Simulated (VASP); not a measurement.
# Hf: training a machine-learned force field on the fly

Hf, P6_3/mmc (no. 194), 36 atoms in the cell. PBE, on-the-fly training of a machine-learned force field; PAW potentials Hf (PBE set).

Ensemble: NpT.

## Input

INCAR.step1:
```
  GGA = PE
  PREC = Normal
  ENCUT = 290
  EDIFF = 1E-5
  NELM = 60
  ALGO = Fast
  LREAL = Auto
  LASPH = True
  ISMEAR = -1
  SIGMA = 0.06
  ISYM = 0
  LWAVE = False
  LCHARG = False
  IBRION = 0
  NSW = 4000
  POTIM = 4.0
  TEBEG = 210
  TEEND = 910
  MDALGO = 3
  ISIF = 3
  LANGEVIN_GAMMA = 10
  LANGEVIN_GAMMA_L = 10
  PMASS = 100
  RANDOM_SEED = 734706 0 0
  ML_LMLFF = True
  ML_MODE = train
  KPAR = 4
  NCORE = 2
```

INCAR.step2:
```
  GGA = PE
  PREC = Normal
  ENCUT = 290
  EDIFF = 1E-5
  NELM = 60
  ALGO = Fast
  LREAL = Auto
  LASPH = True
  ISMEAR = -1
  SIGMA = 0.06
  ISYM = 0
  LWAVE = False
  LCHARG = False
  ML_LMLFF = True
  ML_MODE = refit
  KPAR = 4
  NCORE = 2
```

KPOINTS:
```
k-points
0
Monkhorst-Pack
  2 2 2
```

POSCAR:
```
Hf
1.0
    9.5901000000      0.0000000000      0.0000000000
   -4.7950500000      8.3052702249      0.0000000000
    0.0000000000      0.0000000000     10.1156000000
Hf
36
Direct
    0.2222222222      0.1111111111      0.3750000000
    0.2222222222      0.1111111111      0.8750000000
    0.2222222222      0.4444444444      0.3750000000
    0.2222222222      0.4444444444      0.8750000000
    0.2222222222      0.7777777778      0.3750000000
    0.2222222222      0.7777777778      0.8750000000
    0.5555555556      0.1111111111      0.3750000000
    0.5555555556      0.1111111111      0.8750000000
    0.5555555556      0.4444444444      0.3750000000
    0.5555555556      0.4444444444      0.8750000000
    0.5555555556      0.7777777778      0.3750000000
    0.5555555556      0.7777777778      0.8750000000
    0.8888888889      0.1111111111      0.3750000000
    0.8888888889      0.1111111111      0.8750000000
    0.8888888889      0.4444444444      0.3750000000
    0.8888888889      0.4444444444      0.8750000000
    0.8888888889      0.7777777778      0.3750000000
    0.8888888889      0.7777777778      0.8750000000
    0.1111111111      0.2222222222      0.1250000000
    0.1111111111      0.2222222222      0.6250000000
    0.1111111111      0.5555555556      0.1250000000
    0.1111111111      0.5555555556      0.6250000000
    0.1111111111      0.8888888889      0.1250000000
    0.1111111111      0.8888888889      0.6250000000
    0.4444444444      0.2222222222      0.1250000000
    0.4444444444      0.2222222222      0.6250000000
    0.4444444444      0.5555555556      0.1250000000
    0.4444444444      0.5555555556      0.6250000000
    0.4444444444      0.8888888889      0.1250000000
    0.4444444444      0.8888888889      0.6250000000
    0.7777777778      0.2222222222      0.1250000000
    0.7777777778      0.2222222222      0.6250000000
    0.7777777778      0.5555555556      0.1250000000
    0.7777777778      0.5555555556      0.6250000000
    0.7777777778      0.8888888889      0.1250000000
    0.7777777778      0.8888888889      0.6250000000
```

Commands (each step's output is kept before the next begins):
```
cat potpaw_PBE.64/Hf/POTCAR > POTCAR
cp INCAR.step1 INCAR
mpirun -np 8 vasp_std > vasp.out
cp ML_ABN ../ML_AB1
cp ML_FFN ../ML_FFB
cp ML_ABN ML_AB
cp INCAR.step2 INCAR
mpirun -np 8 vasp_std > vasp.out
cp ML_FFN ../ML_FF
```

## Result

- Force error on the training data (eV/Å): 0.0557
- Energy error on the training data (eV/atom): 0.00078
- Steps with first-principles forces: 129
- Steps in all: 1854

Stages of the training:

| From (K) | To (K) | Steps | With first-principles forces | Force error (eV/Å) |
|---|---|---|---|---|
| 210 | 910 | 1854 | 129 | 0.0638 |

Its time limit ended the stage from 210 to 910 K at step 1854 of 4000, near 534 K.

The force field was trained in 1854 steps, 129 of them with a first-principles calculation.

VASP 6.6.1 took 4507 s on 8 cores (Intel Xeon Platinum 8559C (Emerald Rapids)), a shared host.
